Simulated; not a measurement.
The system is PtRh.

```
Rh Pt
1.0
     0.00000    2.43486    2.43486
     2.43486    0.00000    2.43486
     2.43486    2.43486    0.00000
Rh Pt
1 1
Cartesian
  2.4349 2.4349 2.4349
  0.0000 0.0000 0.0000
```

The cell was built by a generator and needn't be a form met in nature.

```yaml
Program: an electronic-structure code
Task: relaxation of cell and atoms
Functional: HSE06
Potentials_or_basis: built-in PAW
Cutoff: "420 eV (not typed: the program's choice for these potentials)"
k_mesh: 5 × 5 × 5
Occupations: fermi-dirac, width 0.05 eV
Spin: no spin polarisation
```

At the start: volume 14.44 Å³/atom.

Q: How do energy, volume and symmetry change on relaxing?

A: It ends after 5 steps and the volume is 16.67 Å³/atom (+15.5 %); space group Fm-3m (No. 225, to 0.05 Å).

The path:
| step | energy change (eV) | largest force (eV/Å) | volume (Å³) |
| --- | --- | --- | --- |
| 1 | 0.0000 | 0.0000 | 28.87 |
| 2 | -0.5083 | 0.0000 | 33.22 |
| 3 | -0.5085 | 0.0000 | 33.32 |
| 4 | -0.5085 | 0.0000 | 33.35 |
| 5 | -0.5113 | 0.0000 | 33.35 |

Final structure:
```xyz
2
Lattice="0.0000 2.5548 2.5548 2.5548 0.0000 2.5548 2.5548 2.5548 0.0000" Properties=species:S:1:pos:R:3 pbc="T T T"
Rh    2.5548    2.5548    2.5548
Pt    0.0000    0.0000    0.0000
```

Caveat: the k mesh is coarse (spacing up to 0.45 Å⁻¹), so the values aren't converged, least of all with exact exchange; the volume moved by over 15 %; the plane-wave basis is chosen anew once the cell has moved, so the energies of steps on either side of that aren't comparable; the PAW data sets come from PBE, with cores solved anew for the run's functional, which leaves a small shift of forces and pressure.

The HSE06 cell relaxation behind this (2 atoms in its input) took 44 s on one NVIDIA H100 GPU, with 2 threads of AMD EPYC 7R13 (Zen 3). The host was shared with other jobs. The program was a development build.
